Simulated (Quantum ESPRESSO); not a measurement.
# GaN, zinc blende or diamond type, strained in the (001) plane, stepped through biaxial strain in the plane, part 2 of 5

What law, if any, do the results for GaN, zinc blende or diamond type, strained in the (001) plane follow against biaxial strain in the plane?

Quantum ESPRESSO 7.5; plane-wave DFT, PBE, GBRV ultrasoft pseudopotentials.

So far. Step 2 (Variable-cell relaxation of the reference):  The last row is no step: it is a fresh SCF in the final cell with a new plane-wave basis, +0 meV from the row before.

**3. Relaxing cell and ions, -4 %**

What the set-up leaves free in this member is relaxed.

File m0.relax.in:

```
&control
  prefix = 'm0.relax'
  outdir = './out'
  pseudo_dir = './pseudo'
  nstep = 40
  forc_conv_thr = 0.001
  calculation = 'vc-relax'
/
&system
  ibrav = 0
  nat = 4
  ntyp = 2
  ecutwfc = 50
  ecutrho = 250
  occupations = 'fixed'
/
&electrons
  conv_thr = 1e-10
  mixing_beta = 0.6
  electron_maxstep = 120
/
&ions
/
&cell
  cell_dofree = 'z'
  press_conv_thr = 0.3
/
ATOMIC_SPECIES
  Ga  69.7230  ga_pbe_v1.4.uspp.F.UPF
  N   14.0070  n_pbe_v1.2.uspp.F.UPF
CELL_PARAMETERS angstrom
  3.08780271456000 0.00000000000000 0.00000000000000
  0.00000000000000 3.08780271456000 0.00000000000000
  0.00000000000000 0.00000000000000 4.54863328700000
ATOMIC_POSITIONS crystal
  Ga  0.000000000000 0.000000000000 0.000000000000
  N   0.500000000000 0.000000000000 0.250000009900
  Ga  0.500000000000 0.500000000000 0.500000000000
  N   0.000000000000 0.500000000000 0.749999990100
K_POINTS automatic
  8 8 6 0 0 0
```

Run with:

```console
> OMP_NUM_THREADS=1 mpirun -n 4 pw.x -nk 4 -in m0.relax.in > m0.relax.out
```

Log:

```text
[banner, memory and clock lines left out]
Program PWSCF v.7.5 starts
[citation notice left out]

[...]
Message from routine setup:
[...]
bravais-lattice index     =            0
     lattice parameter (alat)  =       5.8351  a.u.
     unit-cell volume          =     292.6689 (a.u.)^3
     number of atoms/cell      =            4
     number of atomic types    =            2
     number of electrons       =        48.00
     number of Kohn-Sham states=           24
     kinetic-energy cutoff     =      50.0000  Ry
     charge density cutoff     =     250.0000  Ry
     scf convergence threshold =      1.0E-10
     mixing beta               =       0.6000
     number of iterations used =            8  plain     mixing
     energy convergence thresh.=      1.0E-04
     force convergence thresh. =      1.0E-03
     press convergence thresh. =      3.0E-01
     Exchange-correlation= SLA  PW   PBE  PBE
                           (   1   4   3   4   0   0   0)
     nstep                     =           40

[...]
PseudoPot. # 1 for Ga read from file:
     ./pseudo/ga_pbe_v1.4.uspp.F.UPF
     Pseudo is Ultrasoft + core correction, Zval = 19.0
     Generated by new atomic code, or converted to UPF format
     Using radial grid of  871 points,  6 beta functions with:
                l(1) =   0
                l(2) =   0
                l(3) =   1
                l(4) =   1
                l(5) =   2
                l(6) =   2
     Q(r) pseudized with  8 coefficients,  rinner =    1.250   1.250   1.250
                                                       1.250   1.250

     PseudoPot. # 2 for N  read from file:
     ./pseudo/n_pbe_v1.2.uspp.F.UPF
     Pseudo is Ultrasoft + core correction, Zval =  5.0
     Generated by new atomic code, or converted to UPF format
     Using radial grid of  729 points,  4 beta functions with:
                l(1) =   0
                l(2) =   0
                l(3) =   1
                l(4) =   1
     Q(r) pseudized with  8 coefficients,  rinner =    0.900   0.900   0.900

     atomic species   valence    mass     pseudopotential
     Ga               19.00    69.72300     Ga( 1.00)
     N                 5.00    14.00700     N ( 1.00)

      8 Sym. Ops. (no inversion) found

[...]
number of k points=    60
[...]
Dense  grid:    19563 G-vectors     FFT dimensions: (  30,  30,  45)

     Smooth grid:    13999 G-vectors     FFT dimensions: (  27,  27,  40)

     Initial potential from superposition of free atoms

     starting charge      46.0000, renormalised to      48.0000
     Starting wfcs are   32 randomized atomic wfcs

     per-process dynamical memory:    33.0 Mb

     Self-consistent Calculation

     iteration #  1     ecut=    50.00 Ry     beta= 0.60
     Davidson diagonalization with overlap
     ethr =  1.00E-02,  avg # of iterations =  2.5

     total energy              =    -865.92516721 Ry
     estimated scf accuracy    <       9.80373700 Ry

     iteration #  2     ecut=    50.00 Ry     beta= 0.60
[...]
total energy              =    -870.40966180 Ry
     estimated scf accuracy    <       5.16871889 Ry

     iteration #  3     ecut=    50.00 Ry     beta= 0.60
[...]
total energy              =    -871.05889402 Ry
     estimated scf accuracy    <       0.23532307 Ry

     iteration #  4     ecut=    50.00 Ry     beta= 0.60
[...]
total energy              =    -871.07707391 Ry
     estimated scf accuracy    <       0.02666928 Ry

     iteration #  5     ecut=    50.00 Ry     beta= 0.60
[...]
total energy              =    -871.08515518 Ry
     estimated scf accuracy    <       0.00161628 Ry

     iteration #  6     ecut=    50.00 Ry     beta= 0.60
[...]
total energy              =    -871.08537575 Ry
     estimated scf accuracy    <       0.00127317 Ry

[...]
iteration # 10     ecut=    50.00 Ry     beta= 0.60
[...]
total energy              =    -871.08555582 Ry
     estimated scf accuracy    <          7.2E-09 Ry

     iteration # 11     ecut=    50.00 Ry     beta= 0.60
[...]
total energy              =    -871.08555582 Ry
     estimated scf accuracy    <       0.00000001 Ry

     iteration # 12     ecut=    50.00 Ry     beta= 0.60
[...]
total energy              =    -871.08555582 Ry
     estimated scf accuracy    <          4.2E-10 Ry

     iteration # 13     ecut=    50.00 Ry     beta= 0.60
[...]
End of self-consistent calculation

          k = 0.0000 0.0000 0.0000 (  1787 PWs)   bands (ev):

   -80.9566 -80.9566 -80.9562 -80.9562 -80.9396 -80.9380  -4.6649  -3.3532
    -1.7703  -1.7253  -1.7253  -1.6381  -1.3780  -1.3780  -1.3674  -1.3555
    -1.2799   0.1478   5.0784   9.0637   9.0637  11.6006  11.8097  11.8097

          k = 0.0000 0.0000 0.1131 (  1755 PWs)   bands (ev):

   -80.9565 -80.9565 -80.9562 -80.9562 -80.9392 -80.9379  -4.5547  -3.4000
    -1.7503  -1.7046  -1.7046  -1.6238  -1.4041  -1.4041  -1.3778  -1.3505
    -1.2850  -0.1915   5.5894   9.2186   9.2186  10.8298  11.5815  11.5815

[...]
highest occupied level (ev):    11.8097

!    total energy              =    -871.08555582 Ry
     estimated scf accuracy    <          8.3E-11 Ry

     The total energy is the sum of the following terms:
     one-electron contribution =    -660.71661807 Ry
     hartree contribution      =     357.56060380 Ry
     xc contribution           =    -108.31389491 Ry
     ewald contribution        =    -459.61564663 Ry

     convergence has been achieved in  13 iterations

     Forces acting on atoms (cartesian axes, Ry/au):

     atom    1 type  1   force =     0.00000000    0.00000000    0.00000000
     atom    2 type  2   force =     0.00000000    0.00000000    0.00000023
     atom    3 type  1   force =     0.00000000    0.00000000    0.00000000
     atom    4 type  2   force =     0.00000000    0.00000000   -0.00000023

     Total force =     0.000000     Total SCF correction =     0.000000
     SCF correction compared to forces is large: reduce conv_thr to get better values

     Computing stress (Cartesian axis) and pressure

          total   stress  (Ry/bohr**3)                   (kbar)     P=      167.63
   0.00125655   0.00000000   0.00000000          184.84        0.00        0.00
   0.00000000   0.00125655   0.00000000            0.00      184.84        0.00
   0.00000000   0.00000000   0.00090543            0.00        0.00      133.19

     BFGS Geometry Optimization
     Energy error            =      5.9E-03 Ry
     Gradient error          =      2.3E-07 Ry/Bohr
     Cell gradient error     =      1.3E+02 kbar

     number of scf cycles    =   1
     number of bfgs steps    =   0

     enthalpy           new  =    -871.0855558237 Ry

     new trust radius        =       0.0774486984 bohr
     new conv_thr            =            1.0E-10 Ry

     new unit-cell volume =    299.29372 a.u.^3 (    44.35075 Ang^3 )
     density =      6.26988 g/cm^3

CELL_PARAMETERS (angstrom)
   3.087802715   0.000000000   0.000000000
   0.000000000   3.087802715   0.000000000
   0.000000000   0.000000000   4.651595234

ATOMIC_POSITIONS (crystal)
Ga               0.0000000000        0.0000000000        0.0000000000
N                0.5000000000        0.0000000000        0.2500000372
Ga               0.5000000000        0.5000000000        0.5000000000
N                0.0000000000        0.5000000000        0.7499999628

[...]
NEW-OLD atomic charge density approx. for the potential
     New effective cutoffs (rho, wfc):  249.35   49.99

     per-process dynamical memory:    52.9 Mb

[...]
!    total energy              =    -871.08977151 Ry
[...]
Total force =     0.000000     Total SCF correction =     0.000000
[...]
number of bfgs steps    =   1
[...]
new trust radius        =       0.0533471314 bohr
[...]
!    total energy              =    -871.09065782 Ry
[...]
Total force =     0.000000     Total SCF correction =     0.000000
[...]
number of bfgs steps    =   2
[...]
new trust radius        =       0.0021068202 bohr
[...]
!    total energy              =    -871.09065914 Ry
[...]
Total force =     0.000000     Total SCF correction =     0.000000
[...]
Self-consistent Calculation

     iteration #  1     ecut=    50.00 Ry     beta= 0.60
     Davidson diagonalization with overlap
     c_bands:  1 eigenvalues not converged
     c_bands:  1 eigenvalues not converged
     c_bands:  1 eigenvalues not converged
     ethr =  1.00E-06,  avg # of iterations = 11.3

     total energy              =    -864.77113609 Ry
     estimated scf accuracy    <      11.29999696 Ry

[...]
iteration # 15     ecut=    50.00 Ry     beta= 0.60
[...]
End of self-consistent calculation

          k = 0.0000 0.0000 0.0000 (  1813 PWs)   bands (ev):

   -81.6361 -81.6361 -81.6359 -81.6359 -81.6012 -81.6001  -4.9639  -3.8179
    -2.4097  -2.3249  -2.3249  -2.2413  -2.0303  -2.0302  -2.0302  -2.0143
    -1.9572  -0.6293   4.3262   8.7602   8.7602  10.8037  11.2307  11.2307

          k = 0.0000 0.0000 0.1089 (  1812 PWs)   bands (ev):

   -81.6360 -81.6360 -81.6360 -81.6360 -81.6011 -81.6003  -4.8655  -3.8581
    -2.3860  -2.3069  -2.3069  -2.2292  -2.0519  -2.0519  -2.0401  -2.0105
    -1.9610  -0.9323   4.8072   8.8989   8.8989  10.0241  11.0249  11.0249

[...]
-81.6371 -81.6369 -81.6361 -81.6359 -81.
```

The job ended after 1.9 min (4 MPI ranks of Intel Xeon at 2.70GHz, shared host; peak memory 0.36 GiB).

Step by step:

```csv
step,energy less that of the first step (eV),largest force (eV/Å),volume (Å³)
1,0.0000,0.0000,43.37
2,-0.0574,0.0000,44.35
3,-0.0694,0.0000,45.03
4,-0.0694,0.0000,45.06
5,-0.0753,0.0000,45.06
```

```csv
"conventional cell, symmetrised",before,after,change
a (Å),3.088,3.088,+0.0 %
b (Å),3.088,3.088,+0.0 %
c (Å),4.549,4.726,+3.9 %
volume (Å³/atom),10.84,11.27,+3.9 %
```

Final coordinates:

```cif
data_structure
_symmetry_space_group_name_H-M 'P 1'
_symmetry_Int_Tables_number 1
_cell_length_a 3.0878
_cell_length_b 3.0878
_cell_length_c 4.7262
_cell_angle_alpha 90.000
_cell_angle_beta 90.000
_cell_angle_gamma 90.000
_cell_volume 45.06
loop_
_atom_site_label
_atom_site_type_symbol
_atom_site_fract_x
_atom_site_fract_y
_atom_site_fract_z
_atom_site_occupancy
Ga1 Ga 0.00000 0.00000 0.00000 1
N2 N 0.50000 0.00000 0.25000 1
Ga3 Ga 0.50000 0.50000 0.50000 1
N4 N 0.00000 0.50000 0.75000 1
```

 The last row is no step: it is a fresh SCF in the final cell with a new plane-wave basis, -6 meV from the row before.

Read from the output:

- free energy: -11851.7981 eV
- valence top, on the run's zero: 11.23 eV

**4. SCF with pw.x, -4 %**

The self-consistent run of this member.

File m0.scf.in:

```
&control
  prefix = 'm0.scf'
  outdir = './out'
  pseudo_dir = './pseudo'
  calculation = 'scf'
  tprnfor = .true.
/
&system
  ibrav = 0
  nat = 4
  ntyp = 2
  ecutwfc = 40
  ecutrho = 200
  occupations = 'fixed'
  nbnd = 28
/
&electrons
  conv_thr = 1e-09
  mixing_beta = 0.6
  electron_maxstep = 120
/
ATOMIC_SPECIES
  Ga  69.7230  ga_pbe_v1.4.uspp.F.UPF
  N   14.0070  n_pbe_v1.2.uspp.F.UPF
CELL_PARAMETERS angstrom
  3.08780271500000 0.00000000000000 0.00000000000000
  0.00000000000000 3.08780271500000 0.00000000000000
  0.00000000000000 0.00000000000000 4.72616835300000
ATOMIC_POSITIONS crystal
  Ga  0.000000000000 0.000000000000 0.000000000000
  N   0.500000000000 0.000000000000 0.250000050200
  Ga  0.500000000000 0.500000000000 0.500000000000
  N   0.000000000000 0.500000000000 0.749999949800
K_POINTS automatic
  8 8 6 0 0 0
```

Run with:

```console
> OMP_NUM_THREADS=1 mpirun -n 4 pw.x -nk 4 -in m0.scf.in > m0.scf.out
```

Log:

```text
[banner, memory and clock lines left out]
Program PWSCF v.7.5 starts
[citation notice left out]

[...]
Message from routine setup:
[...]
bravais-lattice index     =            0
     lattice parameter (alat)  =       5.8351  a.u.
     unit-cell volume          =     304.0919 (a.u.)^3
     number of atoms/cell      =            4
     number of atomic types    =            2
     number of electrons       =        48.00
     number of Kohn-Sham states=           28
     kinetic-energy cutoff     =      40.0000  Ry
     charge density cutoff     =     200.0000  Ry
     scf convergence threshold =      1.0E-09
     mixing beta               =       0.6000
     number of iterations used =            8  plain     mixing
     Exchange-correlation= SLA  PW   PBE  PBE
                           (   1   4   3   4   0   0   0)

[...]
PseudoPot. # 1 for Ga read from file:
     ./pseudo/ga_pbe_v1.4.uspp.F.UPF
     Pseudo is Ultrasoft + core correction, Zval = 19.0
     Generated by new atomic code, or converted to UPF format
     Using radial grid of  871 points,  6 beta functions with:
                l(1) =   0
                l(2) =   0
                l(3) =   1
                l(4) =   1
                l(5) =   2
                l(6) =   2
     Q(r) pseudized with  8 coefficients,  rinner =    1.250   1.250   1.250
                                                       1.250   1.250

     PseudoPot. # 2 for N  read from file:
     ./pseudo/n_pbe_v1.2.uspp.F.UPF
     Pseudo is Ultrasoft + core correction, Zval =  5.0
     Generated by new atomic code, or converted to UPF format
     Using radial grid of  729 points,  4 beta functions with:
                l(1) =   0
                l(2) =   0
                l(3) =   1
                l(4) =   1
     Q(r) pseudized with  8 coefficients,  rinner =    0.900   0.900   0.900

     atomic species   valence    mass     pseudopotential
     Ga               19.00    69.72300     Ga( 1.00)
     N                 5.00    14.00700     N ( 1.00)

      8 Sym. Ops. (no inversion) found

[...]
number of k points=    60
[...]
Dense  grid:    14505 G-vectors     FFT dimensions: (  27,  27,  45)

     Smooth grid:    10463 G-vectors     FFT dimensions: (  24,  24,  36)

     Check: negative core charge=   -0.000002

     Initial potential from superposition of free atoms

     starting charge      46.0000, renormalised to      48.0000
     Starting wfcs are   32 randomized atomic wfcs

     per-process dynamical memory:    25.6 Mb

     Self-consistent Calculation

     iteration #  1     ecut=    40.00 Ry     beta= 0.60
     Davidson diagonalization with overlap
     ethr =  1.00E-02,  avg # of iterations =  2.4

     total energy              =    -865.63106251 Ry
     estimated scf accuracy    <      10.18425113 Ry

     iteration #  2     ecut=    40.00 Ry     beta= 0.60
[...]
total energy              =    -870.29597315 Ry
     estimated scf accuracy    <       5.78980792 Ry

     iteration #  3     ecut=    40.00 Ry     beta= 0.60
[...]
total energy              =    -871.08310635 Ry
     estimated scf accuracy    <       0.26481434 Ry

     iteration #  4     ecut=    40.00 Ry     beta= 0.60
[...]
total energy              =    -871.06886123 Ry
     estimated scf accuracy    <       0.05638863 Ry

     iteration #  5     ecut=    40.00 Ry     beta= 0.60
[...]
total energy              =    -871.08458529 Ry
     estimated scf accuracy    <       0.00241890 Ry

     iteration #  6     ecut=    40.00 Ry     beta= 0.60
[...]
total energy              =    -871.08521110 Ry
     estimated scf accuracy    <       0.00023083 Ry

     iteration #  7     ecut=    40.00 Ry     beta= 0.60
[...]
total energy              =    -871.08526188 Ry
     estimated scf accuracy    <       0.00001325 Ry

     iteration #  8     ecut=    40.00 Ry     beta= 0.60
[...]
total energy              =    -871.08526422 Ry
     estimated scf accuracy    <       0.00000086 Ry

     iteration #  9     ecut=    40.00 Ry     beta= 0.60
[...]
total energy              =    -871.08526445 Ry
     estimated scf accuracy    <       0.00000002 Ry

     iteration # 10     ecut=    40.00 Ry     beta= 0.60
[...]
End of self-consistent calculation

          k = 0.0000 0.0000 0.0000 (  1293 PWs)   bands (ev):

   -81.6243 -81.6243 -81.6236 -81.6236 -81.5896 -81.5877  -4.9640  -3.8161
    -2.4056  -2.3207  -2.3207  -2.2371  -2.0258  -2.0258  -2.0258  -2.0098
    -1.9528  -0.6265   4.3262   8.7610   8.7610  10.8048  11.2320  11.2320
    12.9070  14.8601  18.6511  21.4830

          k = 0.0000 0.0000 0.1089 (  1286 PWs)   bands (ev):

   -81.6240 -81.6240 -81.6236 -81.6236 -81.5896 -81.5880  -4.8655  -3.8564
    -2.3819  -2.3026  -2.3026  -2.2250  -2.0475  -2.0475  -2.0357  -2.0060
    -1.9566  -0.9294   4.8073   8.8997   8.8997  10.0250  11.0262  11.0262
    13.6766  15.0486  18.6895  21.1164

[...]
highest occupied, lowest unoccupied level (ev):    11.2320   12.9070

!    total energy              =    -871.08526445 Ry
     estimated scf accuracy    <          8.4E-10 Ry

     The total energy is the sum of the following terms:
     one-electron contribution =    -670.04792629 Ry
     hartree contribution      =     361.09290555 Ry
     xc contribution           =    -108.19946203 Ry
     ewald contribution        =    -453.93078169 Ry

     convergence has been achieved in  10 iterations

     Forces acting on atoms (cartesian axes, Ry/au):

     atom    1 type  1   force =     0.00000000    0.00000000    0.00000000
     atom    2 type  2   force =     0.00000000    0.00000000   -0.00000001
     atom    3 type  1   force =     0.00000000    0.00000000    0.00000000
     atom    4 type  2   force =     0.00000000    0.00000000    0.00000001

     Total force =     0.000000     Total SCF correction =     0.000009
     SCF correction compared to forces is large: reduce conv_thr to get better values

[...]
```

Wall time 16 s (4 MPI ranks); peak memory 0.31 GiB.

This step gave:

```
free energy                          : -11851.7188 eV
conduction bottom, on the run's zero : 12.91 eV
gap by band count                    : 1.675 eV
```

[end of part 2 of 5]

[Logs are printed without paths, hosts, clocks, repeated set-up lines and the standing remarks that a program may print on its own settings, such as how far it seeks lower states.]

[Hosts, paths, dates, database ids (printed as entryN), source tags and the programs' standing remarks are cut or masked in the printed files.]

[Maps of the electrostatic potential energy from the unnamed code leave out the sawtooth potential of an applied field or a dipole correction, so their vacuum need not be flat; planar profiles and work functions include it.]
